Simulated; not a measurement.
An input:

```yaml
crystal:
  lattice:
    - [4.5761069469, 0.0, 0.0]
    - [-2.2880534735, 3.9630248665, 0.0]
    - [0.0, 0.0, 2.8051535585]
  atoms:
    - { symbol: Au, position: [0.0, 0.0, 0.0] }
    - { symbol: Au, position: [0.3333333333, 0.6666666667, 0.5] }
    - { symbol: Au, position: [0.6666666667, 0.3333333333, 0.5] }
hamiltonian:
  xc: pbesol
  pseudopotentials:
    kind: paw
    paw:
      Au: "pseudopotentials/Au.paw"
basis:
  ecutwfc: 420
  fft_grid_basis: typed
kpoints:
  mp_grid: { grid: [8, 8, 11], shift: [0, 0, 0] }
magnetization:
  spin_polarized: false
scf:
  occupations: { method: fermi_dirac, width: 0.1 }
relax:
  max_steps: 60
  f_tol: 0.01
  cell: {}
```

and its output:

```
Warning: the record states the generating functional pbe (its physics header spells it `PBE`), which answers neither for hamiltonian.xc's functional nor for the pbesol family's — results may be inconsistent (PPs are generated against a specific XC)
Engine: dft, aarch64-unknown-linux-gnu
Pseudopotentials: kind: paw
Pseudopotential: Au, paw, valence charge 19, recommended cutoff 420 eV (normal) 
Functional definition: PBEsol
  exchange = pbesol_x
  correlation = pbesol_c
Crystal: 3 atoms, lattice volume = 50.872 Å³
Basis set: ecut = 420 eV, 963 PW (Γ), exchange–correlation on 64×64×40 points (8 copies of the dense FFT grid, shifted against one another)
Bands: 35, of which v1, the nominal top of the filled ones, is band 29 counted from 1 (28 counted from 0)
Symmetry: 24 space group operations
Space group: P6/mmm (ITA 191), of the structure as read, at distance tolerance 3.7e-5 Å
k-points: 60 of 704
Non-local potential: Au, projectors of the file, l = 0: 3, l = 1: 2, l = 2: 2, l = 3: 1
PAW form: soft (Blöchl's): semilocal exchange-correlation on the pseudo side does not see the compensation charge
PAW frozen core: Au, regenerated for the run's functional, and the local potential with it (the file was generated under x = pbe(κ = 0.804, μ = 0.2195149727645171), c = pbe(β = 0.06672455060314922))
PAW one-centre angular grid: Au, 590 points (default); XC on 64 Gauss nodes
Initial density: superposition of atomic densities (neutral atoms: chi_scale 0, normalization atom), corrected by the library's trained network
Initial wavefunctions: pseudopotential atomic-orbital guess
Functional: x = pbesol(κ = 0.804, μ = 0.12345679012345678), c = pbesol(β = 0.046)
SCF iter   1: F=—  HF=-39021.048148 eV  |F-HF|=—  |Δ(HF+E_count)|=         —  Δρ=6.52e-3  dr2=1.86e-2  ethr=1.77e-3  ⟨swp⟩=5.7  Hψ=7315  notcnv=0  defer=12
SCF iter   2: F=—  HF=-39021.045454 eV  |F-HF|=—  |Δ(HF+E_count)|=   2.69e-3  Δρ=2.97e-3  dr2=3.42e-3  ethr=3.26e-5  ⟨swp⟩=2.4  Hψ=3558  notcnv=0  defer=14
SCF iter   3: F=—  HF=-39021.044556 eV  |F-HF|=—  |Δ(HF+E_count)|=   8.97e-4  Δρ=6.43e-4  dr2=1.11e-4  ethr=6.00e-6  ⟨swp⟩=2.0  Hψ=2823  notcnv=0  defer=14
SCF iter   4: F=—  HF=-39021.044569 eV  |F-HF|=—  |Δ(HF+E_count)|=   1.25e-5  Δρ=1.12e-4  dr2=4.09e-6  ethr=1.95e-7  ⟨swp⟩=2.2  Hψ=3394  notcnv=0  defer=14
SCF iter   5: F=—  HF=-39021.044583 eV  |F-HF|=—  |Δ(HF+E_count)|=   1.41e-5  Δρ=2.93e-5  dr2=4.68e-7  ethr=7.18e-9  ⟨swp⟩=2.4  Hψ=3338  notcnv=0  defer=14
SCF iter   6: F=-39021.044583 eV  HF=-39021.044583 eV  |F-HF|=2.89e-8  |Δ(HF+E_count)|=   5.07e-8  Δρ=1.00e-5  dr2=5.13e-8  ethr=1.75e-10  ⟨swp⟩=4.1  Hψ=7036  notcnv=0
SCF 1 converged in 6 iterations: F = -39021.044583 eV  dr2 = 5.13e-8
relax step   1: F+E_penalty+E_count = -39021.04458287 eV  Δ(F+E_penalty+E_count) = +0.000e0 eV  max|allowed force component| = 1.850e-17 eV/Å  Δτ_max = 0.0000 Å  P = +4.431 GPa  Ω = 50.872 Å³  (6 SCF iters, dr2 threshold 1.00e-7 eV, accepted)
Crystal: 3 atoms, lattice volume = 54.421 Å³
...
relax step   4: F+E_penalty+E_count = -39021.07386078 eV  Δ(F+E_penalty+E_count) = -6.035e-4 eV  max|allowed force component| = 6.168e-17 eV/Å  Δτ_max = 0.0000 Å  P = +0.017 GPa  Ω = 52.104 Å³  energy of the carried Pulay correction = -3.661e-4 eV  (4 SCF iters, dr2 threshold 3.00e-7 eV, accepted)
Initial wavefunctions: pseudopotential atomic-orbital guess (no wavefunctions were taken with the density)
iter 1 solved again at ethr=7.49e-9 eV; its pass at ethr=3.10e-3 eV (dr2=4.27e-6 eV) is discarded
SCF iter   1: F=—  HF=-39021.074123 eV  |F-HF|=—  |Δ(HF+E_count)|=         —  Δρ=3.50e-4  dr2=1.60e-6  ethr=7.49e-9  ⟨swp⟩=4.2  Hψ=13618  notcnv=0
SCF iter   2: F=—  HF=-39021.074175 eV  |F-HF|=—  |Δ(HF+E_count)|=   5.23e-5  Δρ=1.78e-4  dr2=4.21e-7  ethr=2.81e-9  ⟨swp⟩=1.0  Hψ=2100  notcnv=0
SCF iter   3: F=—  HF=-39021.074190 eV  |F-HF|=—  |Δ(HF+E_count)|=   1.45e-5  Δρ=2.77e-6  dr2=2.04e-9  ethr=7.39e-10  ⟨swp⟩=1.0  Hψ=2100  notcnv=0
SCF iter   4: F=—  HF=-39021.074190 eV  |F-HF|=—  |Δ(HF+E_count)|=   1.50e-9  Δρ=1.02e-6  dr2=5.20e-10  ethr=3.58e-12  ⟨swp⟩=2.2  Hψ=3469  notcnv=0
SCF iter   5: F=-39021.074190 eV  HF=-39021.074190 eV  |F-HF|=0.00e0  |Δ(HF+E_count)|=  2.91e-11  Δρ=1.93e-7  dr2=2.05e-11  ethr=1.00e-12  ⟨swp⟩=4.0  Hψ=9363  notcnv=0
SCF 5 converged in 5 iterations: F = -39021.074190 eV  dr2 = 2.05e-11
relax step   5: F+E_penalty+E_count = -39021.07418993 eV  Δ(F+E_penalty+E_count) = -3.291e-4 eV  max|allowed force component| = 6.168e-17 eV/Å  Δτ_max = 0.0000 Å  P = +0.010 GPa  Ω = 52.104 Å³  stress off target by 2.48e-2 GPa  SCF on the basis re-selected at this cell (its energy is not comparable with the rows above)  (5 SCF iters)
basis re-selected at this cell: Δ(F+E_penalty+E_count) = -3.291e-4 eV, ΔP = -0.007 GPa vs the last step (what re-selecting the basis moved, of the pressure what is left beyond the Pulay correction that the steps carried, after the strain that the cell walked since its last selection, with what the two solves' SCF thresholds leave and, on support functions, any second-order correction that the steps lacked; it is no measure of the basis error at this ecutwfc). This SCF's stress stands 2.48e-2 GPa from its target on what of the cell is left free (relax.cell.stress_tol is 5.00e-2 GPa) and its largest allowed force component is 6.17e-17 eV/Å (relax.f_tol is 1.00e-2 eV/Å): within both
SCF converged after 5 iterations
Free energy (F): -39021.074190 eV
Harris-Foulkes:  -39021.074190 eV  (|F-HF|=0.00e0)
Internal energy: -39021.041138 eV  (E = F + TS)
E sigma→0 (E₀):  -39021.057664 eV
Entropy (-TS):   -0.033052 eV (-11.017 meV/atom)
Fermi energy:    19.896578 eV
--- Per-component energies (eV) ---
  E_band       = -657.088920
  E_kinetic    = 1814.093632
  E_local      = -5228.610927  (includes V_loc(G=0)·N_el)
  E_nonlocal   = 232.891108
  E_hartree    = 2219.582575
  E_xc         = -679.571517
  E_vxc        = -823.582373  (∫ρ·V_xc dr)
  E_paw        = -28697.271417  (= ΣΔE_a)
  E_vpaw       = -1091.049625  (= ΣTr[D̂ρ^β])
  E_aug_tail   = 0.004066  (compensation charges beyond the density's cutoff)
  E_ewald      = -8683.087096
  E_core_change = 0.928437  (= ΣΔE_core)
  E_smearing   = -0.033052  (= −TS)
  E_closure    = 0.000000  (closes the sum)
  Σ components = -39021.074190   (vs F -39021.074190, Δ=0.00e0)
--- Forces (eV/Å), atoms counted from 1 ---
  atom   1  Au     0.00000000     0.00000000     0.00000000
  atom   2  Au     0.00000000    -0.00000000     0.00000000
  atom   3  Au    -0.00000000     0.00000000     0.00000000
  max |Σ_I F_I| component: 9.25e-18 eV/Å
--- Stress (GPa, compression-positive) ---
        0.002660      -0.000000       0.000000
        0.000000       0.002660       0.000000
        0.000000       0.000000       0.024808
  P = ⅓ Tr σ = 0.0100 GPa (0.100 kbar)
--- Relaxed structure (4 steps of the walk, 3 accepted, 1 SCFs on fresh bases) ---
  F+E_penalty+E_count = -39021.07418993 eV   max|allowed force component| = 6.168e-17 eV/Å   (the final SCF, on the basis selected at the relaxed cell)
  cell:  # Å, volume = 52.1037 Å³
    - [4.651982828913816, 2.9346172170387026e-11, 0.0]
    - [-2.3259914144823224, 4.028735307793689, 0.0]
    - [0.0, 0.0, 2.7801099128098925]
  atoms:
    - { symbol: Au, position: [3.839856946020891e-35, -2.6998596182960537e-36, 0.0] }
    - { symbol: Au, position: [0.33333333333333337, 0.6666666666666667, 0.5000000000000001] }
    - { symbol: Au, position: [0.6666666666666667, 0.33333333333333337, 0.5000000000000001] }
```

The PBEsol relaxation behind this (3 atoms in its input) took 13 s (wall time) on 2 threads (processor not recorded). The program was a development build.
